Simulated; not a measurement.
Theory: DFT PBE, scalar-relativistic, plane waves, PAW. All cells share a 420 eV cutoff and Γ-centred k meshes spaced at most about 0.3 Å⁻¹ (about 0.25 or finer for metals, 2π included). No spin polarisation.

Temperature and zero-point effects are left out.

Compare these two cells of Lu2ZrO4, each relaxed at this level.

A.

Space group P-3m1 (No. 164). a = 3.655 Å, b = 3.655 Å, c = 8.818 Å, α = 90.00°, β = 90.00°, γ = 120.00°
```csv
atom,site,symmetry,x,y,z
Lu,2d,3m.,0.6667,0.3333,0.6667
Zr,1a,-3m.,0.0000,0.0000,0.0000
O,2d,3m.,0.6667,0.3333,0.9126
O,2d,3m.,0.6667,0.3333,0.3925
```

B.

Space group Pbam (No. 55). a = 5.844 Å, b = 9.784 Å, c = 3.301 Å, α = 90.00°, β = 90.00°, γ = 90.00°
```csv
atom,site,symmetry,x,y,z
Lu,4h,..m,0.4866,0.8219,0.5000
Zr,2a,..2/m,0.5000,0.5000,0.0000
O,4g,..m,0.6911,0.6940,0.0000
O,4h,..m,0.3453,0.6006,0.5000
```

Question: Which would you expect to be lower, and how large is the difference?

Answer: A is lower, by 56 meV/atom. A has space group P-3m1 (No. 164), 14.6 Å³/atom and no gap on its mesh; B has space group Pbam (No. 55), 13.5 Å³/atom and no gap. Counting O atoms around Lu and Zr (those within 1.25 times the shortest such distance or 1.15 times the sum of covalent radii; a plus sign parts nearer from farther groups), A has Lu 4+1, Zr 6 and B has Lu 6, Zr 6. The lower one is the more open, so pressure narrows the difference. In A, around Lu lie 4 O at 2.17 Å, 1 O at 2.42 Å, 3 Zr at 3.62 Å and 9 Lu at 3.62–3.66 Å; around Zr lie 6 O at 2.25 Å and 6 Lu at 3.62 Å; around O on its first site lie 1 Lu at 2.17 Å, 3 Zr at 2.25 Å and 3 O at 2.61 Å; 1 more site not described. In B, Lu is surrounded by 6 O at 2.23–2.39 Å, 5 Lu at 3.24–3.49 Å, 1 O at 3.35 Å, 6 Zr at 3.56–3.84 Å, 1 O at 3.82 Å and 4 O at 3.98–4.03 Å; Zr has 6 O at 2.12–2.20 Å, 2 Zr at 3.30 Å, 2 O at 3.50 Å and 12 Lu at 3.56–3.84 Å; around O on its first site lie 1 Zr at 2.20 Å, 4 Lu at 2.39 Å and 4 O at 2.75–2.76 Å; 1 more site not described. Both come from invented guesses.

Cells relaxed within their symmetry can be saddle points.
